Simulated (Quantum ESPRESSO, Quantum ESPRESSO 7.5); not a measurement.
# 2H-WSe2, 1 layer, rectangular cell: a series in strain along the first axis

Aim: how the results for 2H-WSe2, 1 layer, rectangular cell change with strain along the first axis.

Calculated with Quantum ESPRESSO 7.5; plane-wave DFT, PBE, GBRV ultrasoft pseudopotentials.

### Step 1. The structure

The cell holds 6 atoms: 4 Se and 2 W. Its edges and angles: a = 3.320 Å, b = 5.750 Å, c = 18.740 Å, α = 90.0°, β = 90.0°, γ = 90.0°. It derives from WSe2. Vacuum lies along c.

Coordinates:

```cif
data_structure
_symmetry_space_group_name_H-M 'P 1'
_symmetry_Int_Tables_number 1
_cell_length_a 3.3200
_cell_length_b 5.7504
_cell_length_c 18.7403
_cell_angle_alpha 90.000
_cell_angle_beta 90.000
_cell_angle_gamma 90.000
_cell_volume 357.78
loop_
_atom_site_label
_atom_site_type_symbol
_atom_site_fract_x
_atom_site_fract_y
_atom_site_fract_z
_atom_site_occupancy
Se1 Se 0.00000 0.33333 0.40021 1
Se2 Se 0.50000 0.83333 0.40021 1
W3 W 0.00000 0.00000 0.50000 1
W4 W 0.50000 0.50000 0.50000 1
Se5 Se 0.00000 0.33333 0.59979 1
Se6 Se 0.50000 0.83333 0.59979 1
```

Set-up: Cell and atoms are first relaxed; each strained cell is then held, the other axis too, and the atoms relax in it. A periodic run with 15 Å of vacuum in the starting cell gives the vacuum levels, and bands follow along a path.

Members -2, -1, 0, 1 and 2 took the same steps and show in the table alone.

### Step 2. Relaxing cell and ions of the reference

What the set-up leaves free in this member is relaxed.

File ref.relax.in:

```
&control
  prefix = 'ref.relax'
  outdir = './out'
  pseudo_dir = './pseudo'
  nstep = 80
  forc_conv_thr = 0.0004
  calculation = 'vc-relax'
  etot_conv_thr = 1e-06
/
&system
  ibrav = 0
  nat = 6
  ntyp = 2
  ecutwfc = 50
  ecutrho = 250
  occupations = 'smearing'
  smearing = 'fd'
  degauss = 0.004
/
&electrons
  conv_thr = 1e-09
  mixing_beta = 0.4
  electron_maxstep = 120
  mixing_mode = 'plain'
/
&ions
/
&cell
  cell_dofree = '2Dxy'
  press_conv_thr = 0.3
/
ATOMIC_SPECIES
  Se  78.9710  se_pbe_v1.uspp.F.UPF
  W   183.8400  w_pbe_v1.2.uspp.F.UPF
CELL_PARAMETERS angstrom
  3.32000000000000 0.00000000000000 0.00000000000000
  0.00000000000000 5.75040868112867 0.00000000000000
  0.00000000000000 0.00000000000000 18.74034793390490
ATOMIC_POSITIONS crystal
  Se  0.999999999900 0.333333333400 0.400206016796
  Se  0.500000000000 0.833333333400 0.400206016796
  W   0.000000000000 0.000000000000 0.500000000000
  W   0.500000000000 0.500000000000 0.500000000000
  Se  0.999999999900 0.333333333400 0.599793983204
  Se  0.500000000000 0.833333333400 0.599793983204
K_POINTS automatic
  10 6 1 0 0 0
```

Launch:

```
OMP_NUM_THREADS=1 mpirun -n 4 pw.x -nk 4 -in ref.relax.in > ref.relax.out
```

The program printed:

```text
Program PWSCF v.7.5 starts
[citation notice left out]

     Parallel version (MPI & OpenMP), running on       4 processor cores
     Number of MPI processes:                 4
     Threads/MPI process:                     1

     MPI processes distributed on     1 nodes
[...]
Current dimensions of program PWSCF are:
     Max number of different atomic species (ntypx) = 10
     Max number of k-points (npk) =  40000
     Max angular momentum in pseudopotentials (lmaxx) =  4
     Found identity + ( -0.5000 -0.5000  0.0000) symmetry
     This is a supercell, fractional translations are disabled
     Message from routine setup:
     using ibrav=0 with symmetry is DISCOURAGED, use correct ibrav instead

     K-points division:     npool     =       4
     Subspace diagonalization in iterative solution of the eigenvalue problem:
     a serial algorithm will be used

     G-vector sticks info
     --------------------
     sticks:   dense  smooth     PW     G-vecs:    dense   smooth      PW
     Sum        1353    1089    325               161191   115323   18295

     Using Slab Decomposition

     bravais-lattice index     =            0
     lattice parameter (alat)  =       6.2739  a.u.
     unit-cell volume          =    2414.4101 (a.u.)^3
     number of atoms/cell      =            6
     number of atomic types    =            2
     number of electrons       =        52.00
     number of Kohn-Sham states=           31
     kinetic-energy cutoff     =      50.0000  Ry
     charge density cutoff     =     250.0000  Ry
     scf convergence threshold =      1.0E-09
     mixing beta               =       0.4000
     number of iterations used =            8  plain     mixing
     energy convergence thresh.=      1.0E-06
     force convergence thresh. =      4.0E-04
     press convergence thresh. =      3.0E-01
     Exchange-correlation= SLA  PW   PBE  PBE
                           (   1   4   3   4   0   0   0)
     nstep                     =           80

     celldm(1)=   6.273891  celldm(2)=   0.000000  celldm(3)=   0.000000
     celldm(4)=   0.000000  celldm(5)=   0.000000  celldm(6)=   0.000000

     crystal axes: (cart. coord. in units of alat)
               a(1) = (   1.000000   0.000000   0.000000 )
               a(2) = (   0.000000   1.732051   0.000000 )
               a(3) = (   0.000000   0.000000   5.644683 )

     reciprocal axes: (cart. coord. in units 2 pi/alat)
               b(1) = (  1.000000  0.000000  0.000000 )
               b(2) = (  0.000000  0.577350  0.000000 )
               b(3) = (  0.000000  0.000000  0.177158 )

     PseudoPot. # 1 for Se read from file:
     ./pseudo/se_pbe_v1.uspp.F.UPF
     Pseudo is Ultrasoft + core correction, Zval =  6.0
     Generated by new atomic code, or converted to UPF format
     Using radial grid of  877 points,  6 beta functions with:
                l(1) =   0
                l(2) =   0
                l(3) =   1
                l(4) =   1
                l(5) =   2
                l(6) =   2
     Q(r) pseudized with  8 coefficients,  rinner =    1.300   1.300   1.300
                                                       1.300   1.300

     PseudoPot. # 2 for W  read from file:
     ./pseudo/w_pbe_v1.2.uspp.F.UPF
     Pseudo is Ultrasoft + core correction, Zval = 14.0
     Generated by new atomic code, or converted to UPF format
     Using radial grid of  923 points,  8 beta functions with:
                l(1) =   0
                l(2) =   0
                l(3) =   0
                l(4) =   1
                l(5) =   1
                l(6) =   2
                l(7) =   2
                l(8) =   3
     Q(r) pseudized with  6 coefficients,  rinner =    1.350   1.350   1.350
                                                       1.350   1.350   1.350
                                                       1.350

     atomic species   valence    mass     pseudopotential
     Se                6.00    78.97100     Se( 1.00)
     W                14.00   183.84000     W ( 1.00)

      4 Sym. Ops. (no inversion) found

   Cartesian axes

     site n.     atom                  positions (alat units)
         1        Se     tau(   1) = (   1.0000000   0.5773503   2.2590361  )
         2        Se     tau(   2) = (   0.5000000   1.4433757   2.2590361  )
         3        W      tau(   3) = (   0.0000000   0.0000000   2.8223416  )
         4        W      tau(   4) = (   0.5000000   0.8660254   2.8223416  )
         5        Se     tau(   5) = (   1.0000000   0.5773503   3.3856470  )
         6        Se     tau(   6) = (   0.5000000   1.4433757   3.3856470  )

     number of k points=    24  Fermi-Dirac smearing, width (Ry)=  0.0040
                       cart. coord. in units 2pi/alat
        k(    1) = (   0.0000000   0.0000000   0.0000000), wk =   0.0333333
        k(    2) = (   0.0000000   0.0962250   0.0000000), wk =   0.0666667
        k(    3) = (   0.0000000   0.1924501   0.0000000), wk =   0.0666667
        k(    4) = (   0.0000000  -0.2886751   0.0000000), wk =   0.0333333
        k(    5) = (   0.1000000   0.0000000   0.0000000), wk =   0.0666667
        k(    6) = (   0.1000000   0.0962250   0.0000000), wk =   0.1333333
        k(    7) = (   0.1000000   0.1924501   0.0000000), wk =   0.1333333
        k(    8) = (   0.1000000  -0.2886751   0.0000000), wk =   0.0666667
        k(    9) = (   0.2000000   0.0000000   0.0000000), wk =   0.0666667
        k(   10) = (   0.2000000   0.0962250   0.0000000), wk =   0.1333333
[...]
k(   24) = (  -0.5000000  -0.2886751   0.0000000), wk =   0.0333333

     Dense  grid:   161191 G-vectors     FFT dimensions: (  32,  60, 180)

     Smooth grid:   115323 G-vectors     FFT dimensions: (  30,  50, 160)

     Estimated max dynamical RAM per process >     432.47 MB

     Estimated total dynamical RAM >       1.57 GB

     Check: negative core charge=   -0.000001

     Initial potential from superposition of free atoms

     starting charge      51.7990, renormalised to      52.0000

     negative rho (up, down):  1.301E-01 0.000E+00
     Starting wfcs are   42 randomized atomic wfcs

     total cpu time spent up to now is        6.7 secs

     per-process dynamical memory:   174.8 Mb

     Self-consistent Calculation

     iteration #  1     ecut=    50.00 Ry     beta= 0.40
     Davidson diagonalization with overlap
     ethr =  1.00E-02,  avg # of iterations =  2.0

     Threshold (ethr) on eigenvalues was too large:
     Diagonalizing with lowered threshold

     Davidson diagonalization with overlap
[...]
atom    6 type  1   force =     0.00000000   -0.00000155   -0.07385316

     Total force =     0.147707     Total SCF correction =     0.000017

     Computing stress (Cartesian axis) and pressure

     negative rho (up, down):  1.381E-01 0.000E+00
          total   stress  (Ry/bohr**3)                   (kbar)     P=      -32.64
  -0.00011874   0.00000000   0.00000000          -17.47        0.00        0.00
   0.00000000  -0.00011875   0.00000000            0.00      -17.47        0.00
   0.00000000   0.00000000  -0.00042824            0.00        0.00      -63.00

     Energy error            =      3.7E-02 Ry
     Gradient error          =      7.4E-02 Ry/Bohr
     Cell gradient error     =      1.7E+01 kbar

     number of scf cycles    =   2
     number of bfgs steps    =   1

     enthalpy           old  =    -492.8628960929 Ry
     enthalpy           new  =    -492.8996896460 Ry

     CASE: enthalpy          _new < enthalpy          _old

     new trust radius        =       0.1070706419 bohr
     new conv_thr            =       0.0000000010 Ry

     new unit-cell volume =   2371.89657 a.u.^3 (   351.47881 Ang^3 )
     density =      3.22945 g/cm^3

CELL_PARAMETERS (angstrom)
   3.290641414   0.000000000   0.000000000
   0.000000000   5.699554851   0.000000000
   0.000000000   0.000000000  18.740347934

ATOMIC_POSITIONS (crystal)
Se               0.9999999999        0.3333330224        0.4059779263
Se               0.5000000000        0.8333330185        0.4059779252
W                0.0000000000        0.0000004476        0.5000000000
W                0.5000000000        0.5000008041        0.5000000000
Se               0.9999999999        0.3333330224        0.5940220737
Se               0.5000000000        0.8333330185        0.5940220748

[...]
NEW-OLD atomic charge density approx. for the potential
     New effective cutoffs (rho, wfc):  254.26   50.89

     negative rho (up, down):  1.379E-01 0.000E+00

     total cpu time spent up to now is      338.8 secs

     per-process dynamical memory:   216.8 Mb

     Self-consistent Calculation

     iteration #  1     ecut=    50.00 Ry     beta= 0.40
     Davidson diagonalization with overlap
     ethr =  1.00E-06,  avg # of iterations =  9.5

     negative rho (up, down):  1.379E-01 0.000E+00

     total cpu time spent up to now is      362.0 secs

     total energy              =    -492.92455356 Ry
     estimated scf accuracy    <       0.00535286 Ry

[...]
iteration # 12     ecut=    50.00 Ry     beta= 0.40
[...]
negative rho (up, down):  1.378E-01 0.000E+00

[...]
End of self-consistent calculation

[...]
the Fermi energy is     1.1681 ev

!    total energy              =    -492.92659038 Ry
     estimated scf accuracy    <          3.7E-10 Ry
     smearing contrib. (-TS)   =      -0.00000003 Ry
     internal energy E=F+TS    =    -492.92659035 Ry

     The total energy is F=E-TS. E is the sum of the following terms:
     one-electron contribution =   -1789.69221014 Ry
     hartree contribution      =     896.56557237 Ry
     xc contribution           =    -201.19347244 Ry
     ewald contribution        =     601.39351986 Ry

     convergence has been achieved in  12 iterations

     negative rho (up, down):  1.378E-01 0.000E+00

     Forces acting on atoms (cartesian axes, Ry/au):

     atom    1 type  1   force =     0.00000000    0.00000062    0.04308471
     atom    2 type  1   force =     0.00000000    0.00000003    0.04308394
     atom    3 type  2   force =     0.00000000    0.00000047    0.00000000
     atom    4 type  2   force =     0.00000000   -0.00000176    0.00000000
     atom    5 type  1   force =     0.00000000    0.00000062   -0.04308471
     atom    6 type  1   force =     0.00000000    0.00000003   -0.04308394

     Total force =     0.086169     Total SCF correction =     0.000040

     Computing stress (Cartesian axis) and pressure

     negative rho (up, down):  1.378E-01 0.000E+00
          total   stress  (Ry/bohr**3)                   (kbar)     P=      -15.88
  -0.00003910   0.00000000   0.00000000           -5.75        0.00        0.00
   0.00000000  -0.00003909   0.00000000            0.00       -5.75        0.00
   0.00000000   0.00000000  -0.00024559            0.00        0.00      -36.13

     Energy error            =      2.7E-02 Ry
     Gradient error          =      4.3E-02 Ry/Bohr
     Cell gradient error     =      5.8E+00 kbar

     number of scf cycles    =   3
     number of bfgs steps    =   2

     enthalpy           old  =    -492.8996896460 Ry
     enthalpy           new  =    -492.9265903842 Ry

     CASE: enthalpy          _new < enthalpy          _old

     new trust radius        =       0.1438663481 bohr
     new conv_thr            =       0.0000000010 Ry

     new unit-cell volume =   2352.62388 a.u.^3 (   348.62289 Ang^3 )
     density =      3.25591 g/cm^3

CELL_PARAMETERS (angstrom)
   3.277244565   0.000000000   0.000000000
   0.000000000   5.676353047   0.000000000
   0.000000000   0.000000000  18.740347934

ATOMIC_POSITIONS (crystal)
Se               0.9999999999        0.3333331118        0.4100403265
Se               0.5000000000        0.8333329398        0.4100402698
W                0.0000000000        0.0000006115        0.5000000000
W                0.5000000000        0.5000006188        0.5000000000
Se               0.9999999999        0.3333331118        0.5899596735
Se               0.5000000000        0.8333329398        0.5899597302

[...]
NEW-OLD atomic charge density approx. for the potential
     New effective cutoffs (rho, wfc):  256.29   51.31

     negative rho (up, down):  1.376E-01 0.000E+00

     total cpu time spent up to now is      487.1 secs

     per-process dynamical memory:   216.8 Mb

[...]
!    total energy              =    -492.93725507 Ry
[...]
Total force =     0.013321     Total SCF correction =     0.000057
[...]
number of bfgs steps    =   3
[...]
new trust radius        =       0.0210218249 bohr
[...]
!    total energy              =    -492.93809044 Ry
[...]
Total force =     0.005215     Total SCF correction =     0.000010
[...]
number of bfgs steps    =   4
[...]
new trust radius        =       0.0214328295 bohr
[...]
!    total energy              =    -492.93854838 Ry
[...]
Total force =     0.008329     Total SCF correction =     0.000005
[...]
number of bfgs steps    =   5
[...]
new trust radius        =       0.0321492287 bohr
[...]
!    total energy              =    -492.93910728 Ry
[...]
Total force =     0.007530     Total SCF correction =     0.000004
[...]
number of bfgs steps    =   6
[...]
new trust radius        =       0.0461817987 bohr
[...]
Self-consistent Calculation

     iteration #  1     ecut=    50.00 Ry     beta= 0.40
     Davidson diagonalization with overlap
     ethr =  1.00E-06,  avg # of iterations =  5.3

     negative rho (up, down):  1.383E-01 0.000E+00

     total cpu time spent up to now is     1062.2 secs

     total energy              =    -492.93942267 Ry
     estimated scf accuracy    <       0.00009241 Ry

     iteration #  2     ecut=    50.00 Ry     beta= 0.40
[...]
negative rho (up, down):  1.383E-01 0.000E+00

[...]
total energy              =    -492.93944727 Ry
     estimated scf accuracy    <       0.00020884 Ry

     iteration #  3     ecut=    50.00 Ry     beta= 0.40
[...]
negative rho (up, down):  1.382E-01 0.000E+00

[...]
[key lines of the parts left out:]
the Fermi energy is     1.1645 ev
convergence has been achieved in  11 iterations
```

Elapsed: 27 min, on 4 MPI ranks of Arm Neoverse N1, shared host; peak memory 1.8 GiB.

Step by step:

| step | energy less that of the first step (eV) | largest force (eV/Å) | volume (Å³) |
| --- | --- | --- | --- |
| 1 | 0.0000 | 2.5026 | 357.78 |
| 2 | -0.5006 | 1.8988 | 354.53 |
| 3 | -0.8666 | 1.1078 | 351.48 |
| 4 | -1.0117 | 0.1713 | 348.62 |
| 5 | -1.0231 | 0.0670 | 350.12 |
| 6 | -1.0293 | 0.1071 | 351.67 |
| 7 | -1.0369 | 0.0968 | 353.99 |
| 8 | -1.0419 | 0.0253 | 357.34 |
| 9 | -1.0419 | 0.0063 | 357.42 |
| 10 | -1.0419 | 0.0001 | 357.37 |
| 11 | -1.0418 | 0.0001 | 357.37 |

| cell as run | before | after | change |
| --- | --- | --- | --- |
| a (Å) | 3.320 | 3.318 | -0.1 % |
| b (Å) | 5.750 | 5.747 | -0.1 % |

The atoms that moved most (Å, along periodic axes as changes of fractional coordinates times the final cell, across vacuum about the mean position):

| atom | dx | dy | dz | length |
| --- | --- | --- | --- | --- |
| Se2 | 0.000 | 0.000 | 0.190 | 0.190 |
| Se6 | 0.000 | 0.000 | -0.190 | 0.190 |
| Se5 | 0.000 | 0.000 | -0.190 | 0.190 |
| Se1 | 0.000 | 0.000 | 0.190 | 0.190 |

Final coordinates:

```xyz
6
Lattice="3.3181 0.0000 0.0000 0.0000 5.7472 0.0000 0.0000 0.0000 18.7403" Properties=species:S:1:pos:R:3
Se    3.3181    1.9157    7.6898
Se    1.6591    4.7893    7.6898
W     0.0000    0.0000    9.3702
W     1.6591    2.8736    9.3702
Se    3.3181    1.9157   11.0505
Se    1.6591    4.7893   11.0505
```

 The last row is no step: it is a fresh SCF in the final cell with a new plane-wave basis, +0 meV from the row before.

Read from the output:

- free energy: -6706.7831 eV
- Fermi energy: 1.093 eV

[end of part 1 of 7]

[Logs are printed without paths, hosts, clocks, repeated set-up lines and the standing remarks that a program may print on its own settings, such as how far it seeks lower states.]

[Hosts, paths, dates, database ids (printed as entryN), source tags and the programs' standing remarks are cut or masked in the printed files.]

[Maps of the electrostatic potential energy from the unnamed code leave out the sawtooth potential of an applied field or a dipole correction, so their vacuum need not be flat; planar profiles and work functions include it.]
